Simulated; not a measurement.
Theory: DFT PBE, scalar-relativistic, plane waves, PAW. All cells share a 420 eV cutoff and Γ-centred k meshes spaced at most about 0.3 Å⁻¹ (about 0.25 or finer for metals, 2π included). No spin polarisation in the final relaxations.

Temperature and zero-point effects are left out. All come from trial cells, and lower structures may exist.

Problem. Which of these relaxed structures of GaAg2P is the lowest in energy?
A.

```
Ga Ag P
1.0
     2.95041   -4.13364    0.00000
     2.95041    4.13364    0.00000
     0.00000    0.00000    6.11556
Ga Ag P
2 4 2
Direct
  0.00000 0.00000 0.50000
  0.00000 0.00000 0.00000
  0.00000 0.50000 0.75550
  0.00000 0.50000 0.24450
  0.50000 0.00000 0.75550
  0.50000 0.00000 0.24450
  0.50000 0.50000 0.68136
  0.50000 0.50000 0.31864
```

B.

```
Ga Ag P
1.0
     5.09700    0.00000    0.00000
     0.00000    5.09700    0.00000
     0.00000    0.00000    2.86507
Ga Ag P
1 2 1
Direct
  0.00000 0.00000 0.00000
  0.50000 0.00000 0.50000
  0.00000 0.50000 0.50000
  0.50000 0.50000 0.50000
```

Solution. A. It has space group Cmmm (No. 65); the next, B, with space group P4/mmm (No. 123), lies 142 meV/atom higher. Counting Ag or Ga atoms around P (for each partner element, those within 1.25 times its shortest distance or 1.15 times the sum of covalent radii, where it is the nearest in units of that sum or under 1.3), the lowest and the next both have P 4. The lowest holds P–P pairs (shortest 2.22 Å); in the next the shortest P–P distance is 2.87 Å. Even the lowest lies +0.08 eV/atom against the elements.

Cells relaxed within their symmetry can be saddle points. The Cmmm cell of GaAg2P came from shaking the P4/mmm one. Some structure types and database cells were kept out of the candidates from the start, so a known form may be missing.

Time and hardware: of two of the runs behind this (PBE cell relaxation; inputs of 4 to 8 atoms), the shorter took 44 s of wall time and the longer 99 s, on one thread of AMD EPYC 9R45 (Zen 5). Launch command: `dft run input.yaml --threads 1 --pin off --max-ram 2048MiB --backend cpu --events-out ev --progress --plain --runs-dir out`. The hosts were shared, and the program was a development build.
